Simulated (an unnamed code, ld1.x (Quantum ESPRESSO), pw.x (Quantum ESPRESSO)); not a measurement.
## nickel: does the PAW potential hold in the solid?

nickel (Ni), PAW, made with ld1.x (Quantum ESPRESSO) 7.5 (PBE, scalar-relativistic). Core [Ne] 3s2, reference 3p6 3d9 4s1 4p0. Waves: 4s (bound): rcut 1.90, rcutus 2.05 bohr; 4s channel at 3 Ry: rcut 1.90, rcutus 2.05 bohr; 3p (bound): rcut 1.10, rcutus 1.20 bohr; 4p (bound, empty): rcut 1.10, rcutus 1.20 bohr; 3d (bound): rcut 1.60, rcutus 1.85 bohr; 3d channel at 3.9 Ry: rcut 1.60, rcutus 1.85 bohr. Local part: all-electron potential smoothed inside 0.95 bohr (lloc = -1). Core correction: a·sin(br)/r model core, default radius (core density twice the valence density). Augmentation charge: PSQ, inside the norm-conserving radii.

Crystal test: diamond Ni in pw.x 7.5, no spin, 9³ k-points, Fermi–Dirac smearing 0.01 Ry, cutoffs 60/660 Ry. The reference is all-electron LAPW (unnamed code) with the same functional, mesh and smearing; V0 and B0 come from Birch–Murnaghan fits to the pressures at five volumes. Errors are pseudo minus all-electron; Δ is the rms difference of the E(V) curves that follow from these fits, minima aligned, over ±6 % about the mean V0. Mesh and smearing are coarse, so the numbers serve the comparison and aren't converged zero-temperature values; the lattice is a test structure that the element need not adopt. Spin polarisation and strong correlation are left out, which matters for this element.

All-electron: a0 = 5.102 Å (V0 = 16.60 Å³/atom), B0 = 90.1 GPa.

Question: How far does the potential miss the all-electron equation of state?

Answer: converged, but broken (pressure over 100 GPa off). The pressure does not cross zero within the volumes sampled, so no fit is given. The pseudo pressure rises with volume over the whole range, a mechanical instability. Note: ghost state, extra bound levels that the all-electron valence spectrum of the same l lacks: s at -242.1 eV (p not tested). A true bound ghost makes a file unfit for plane-wave use. Its overlap operator is not positive definite. A pressure error of this size marks a broken potential; the numbers have no physical meaning.

```tsv
V (Å³/atom)	P all-electron (GPa)	P pseudo (GPa)
15.750	5.38	-612.56
16.165	2.55	-600.68
16.579	0.11	-588.21
16.993	-2.00	-577.36
17.408	-3.82	-564.54
```

Question: At the middle volume, how do free energy and pressure move when the wave cutoff is lowered (ecutrho held at 660 Ry)?

Answer:

```
cutoff (Ry)  shift of F (meV/atom)  shift of P (GPa)
         27              +126085.4          -1913.40
         36               +47873.2           -652.82
         48               +14337.3            +37.23
```

The run at the middle volume (35 k-points, 37 iterations) took about 2.9 min on one core of a shared host (Neoverse-V1, 32 threads, 247 GiB, load 28).
